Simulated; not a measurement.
# CsAuBr3, single run

The input file (plane waves):

```yaml
crystal:
  lattice:
    - [0.0, 7.497974, 0.0]
    - [7.497974, 0.0, 0.0]
    - [3.748987, 3.748987, -5.452142]
  atoms:
    - { symbol: Au, position: [0.5, 0.5, 0.0], spin: 0.5 }
    - { symbol: Br, position: [0.225, 0.225, 0.55], spin: -4.0 }
    - { symbol: Br, position: [0.775, 0.775, 0.45], spin: -4.0 }
    - { symbol: Cs, position: [0.75, 0.25, 0.5], spin: 0.5 }
    - { symbol: Cs, position: [0.25, 0.75, 0.5], spin: -0.5 }
    - { symbol: Br, position: [0.273, 0.273, 0.0], spin: 2.0 }
    - { symbol: Br, position: [0.273, 0.727, 0.0], spin: -2.0 }
    - { symbol: Br, position: [0.727, 0.727, 0.0], spin: 4.0 }
    - { symbol: Br, position: [0.727, 0.273, 0.0], spin: 1.0 }
    - { symbol: Au, position: [0.0, 0.0, 0.0], spin: 4.0 }
  symmetry: { tolerance: 0.0003 }
kpoints:
  mp_grid: { grid: [4, 4, 4], shift: [0, 0, 0] }
magnetization:
  spin_polarized: true
scf:
  occupations: { method: fermi_dirac }
  eigensolver: { kind: davidson }
hamiltonian:
  pseudopotentials: { kind: paw }
  xc: pbe
basis:
  ecutwfc: "33.1 Ry"
  precision: f64
output:
  forces: true
  stress: true
  eigenvalues: true
```

The command:

```bash
dft run input.yaml --threads 1 --pin off --max-ram 2560MiB --backend cpu --events-out ev --progress --plain --runs-dir out
```

Origin of the cell: a known structure type with other elements, at an estimated volume, so it need not be a known compound.

The smearing width isn't typed, so it takes its default of 0.1 eV.

Output (shortened):

```
SCF iter   1: F=—  HF=-54341.228884 eV  Δρ=8.65e-2  dr2=1.54e1  dr2_m=1.65e1  M=0.099 μB ∫|m|=2.210 μB
SCF iter   2: F=—  HF=-54344.719395 eV  Δρ=6.14e-2  dr2=7.92e0  dr2_m=8.82e0  M=0.070 μB ∫|m|=1.659 μB
SCF iter   3: F=—  HF=-54345.536693 eV  Δρ=4.24e-2  dr2=2.18e0  dr2_m=4.71e0  M=0.060 μB ∫|m|=1.199 μB  defer=11
SCF iter   4: F=—  HF=-54346.064776 eV  Δρ=3.04e-2  dr2=3.98e-1  dr2_m=2.50e0  M=0.026 μB ∫|m|=0.868 μB  defer=43
SCF iter   5: F=—  HF=-54346.754223 eV  Δρ=2.21e-2  dr2=2.14e-1  dr2_m=1.33e0  M=0.018 μB ∫|m|=0.646 μB  defer=45
SCF iter   6: F=—  HF=-54347.124432 eV  Δρ=1.63e-2  dr2=2.32e-2  dr2_m=7.02e-1  M=0.014 μB ∫|m|=0.489 μB  defer=57
SCF iter   7: F=—  HF=-54347.346771 eV  Δρ=1.16e-2  dr2=5.46e-3  dr2_m=3.75e-1  M=0.008 μB ∫|m|=0.367 μB  defer=16
SCF iter   8: F=—  HF=-54347.465689 eV  Δρ=8.51e-3  dr2=2.12e-3  dr2_m=2.00e-1  M=0.006 μB ∫|m|=0.278 μB  defer=9
SCF iter   9: F=—  HF=-54347.527982 eV  Δρ=6.20e-3  dr2=1.38e-3  dr2_m=1.07e-1  M=0.004 μB ∫|m|=0.210 μB  defer=2
SCF iter  10: F=—  HF=-54347.601039 eV  Δρ=2.02e-4  dr2=2.03e-4  dr2_m=9.13e-5  M=-0.000 μB ∫|m|=0.017 μB  defer=12
SCF iter  11: F=—  HF=-54347.601401 eV  Δρ=7.97e-5  dr2=5.11e-5  dr2_m=1.04e-5  M=-0.000 μB ∫|m|=0.006 μB  defer=1
SCF iter  12: F=—  HF=-54347.601492 eV  Δρ=4.23e-5  dr2=4.09e-5  dr2_m=5.29e-8  M=-0.000 μB ∫|m|=0.001 μB
SCF iter  13: F=—  HF=-54347.601488 eV  Δρ=1.42e-5  dr2=2.70e-6  dr2_m=1.33e-7  M=0.000 μB ∫|m|=0.001 μB
SCF iter  14: F=—  HF=-54347.601490 eV  Δρ=5.32e-6  dr2=3.61e-7  dr2_m=2.63e-8  M=0.000 μB ∫|m|=0.000 μB
SCF iter  15: F=—  HF=-54347.601490 eV  Δρ=1.79e-6  dr2=3.08e-8  dr2_m=3.15e-9  M=0.000 μB ∫|m|=0.000 μB
SCF iter  16: F=—  HF=-54347.601490 eV  Δρ=4.98e-7  dr2=1.43e-9  dr2_m=4.63e-10  M=0.000 μB ∫|m|=0.000 μB
SCF iter  17: F=-54347.601490 eV  HF=-54347.601490 eV  Δρ=1.16e-7  dr2=1.65e-10  dr2_m=1.50e-11  M=-0.000 μB ∫|m|=0.000 μB (applied; sched 1.46e-12)
WARN: the starting moments were not kept: the SCF closed with an absolute magnetisation of 7.2e-6 μB, where they sum to 22.5 μB in size (10 sites). That is at most 0.1 of that sum. Measured a […]
SCF 1 converged in 17 iterations: F = -54347.601490 eV  dr2 = 1.65e-10
the search or the solves at the SCF's close seem to have found levels that the self-consistency loop had missed (the run counts 1). By its estimate they hold under 1e-12 electrons; where the […]
SCF converged after 17 iterations
Magnetization: -0.0000 μB (49.0000 up, 49.0000 down)
Absolute magnetization: 0.0000 μB (∫|ρ↑−ρ↓|, with the PAW one-centre terms)
Spin contamination: 0.0000 ħ² per cell (⟨S²⟩ above its minimum at these occupations)
Per-site moments (μB) at R_I (Å): [(-1.127e-7, 0.992907), (-4.775e-7, 1.012054), (-4.751e-7, 1.012054), (1.015e-8, 1.550540), (6.529e-9, 1.550540), (4.825e-7, 0.992907), (1.716e-7, 0.992907), […]
Free energy (F): -54347.601490 eV
Harris-Foulkes:  -54347.601490 eV  (|F-HF|=1.24e-10)
Internal energy: -54347.591945 eV  (E = F + TS)
E sigma→0 (E₀):  -54347.596718 eV
Entropy (-TS):   -0.009545 eV (-0.955 meV/atom)
Fermi energy:    6.005904 eV
--- Per-component energies (eV) ---
  E_band       = -1041.120296
  E_kinetic    = 2302.682035
  E_local      = -9199.921495  (includes V_loc(G=0)·N_el)
  E_nonlocal   = 631.686346
  E_hartree    = 3743.985299
  E_xc         = -2394.110993
  E_vxc        = -1428.345765  (∫ρ·V_xc dr)
  E_paw        = -43027.733841  (= ΣΔE_a)
  E_vpaw       = -835.194884  (= ΣTr[D̂ρ^β])
  E_aug_tail   = 0.002807  (compensation charges beyond the density's cutoff)
  E_ewald      = -6404.182102
  E_smearing   = -0.009545  (= −TS)
  Σ components = -54347.601490   (vs F -54347.601490, Δ=0.00e0)
--- Forces (eV/Å), atoms counted from 1 ---
  atom   1  Au     0.000006     0.000002    -0.000000
  atom   2  Br    -0.000000    -0.000000    -0.223964
  atom   3  Br    -0.000000    -0.000000     0.223964
  atom   4  Cs    -0.000000    -0.000000     0.000000
  atom   5  Cs    -0.000000    -0.000000     0.000000
  atom   6  Br    -0.790607    -0.790607    -0.000000
  atom   7  Br     0.790607    -0.790606    -0.000000
  atom   8  Br     0.790606     0.790606     0.000000
  atom   9  Br    -0.790606     0.790607    -0.000000
  atom  10  Au    -0.000006    -0.000001    -0.000000
  max |Σ_I F_I| component: 7.32e-7 eV/Å
--- Stress (GPa, compression-positive) ---
        6.091474       0.000001      -0.000000
        0.000001       6.091474       0.000000
       -0.000000       0.000000       4.029106
  P = ⅓ Tr σ = 5.4040 GPa (54.040 kbar)
```

Caveats: a starting moment was lost; no spin-orbit coupling, though heavy elements are present.

The run took 6.9 min on 1 thread of Intel(R) Xeon(R) Platinum 8175M CPU @ 2.50GHz (Skylake/Cascade Lake), on a shared host, peak memory 1.3 GiB, from the program's own first density.
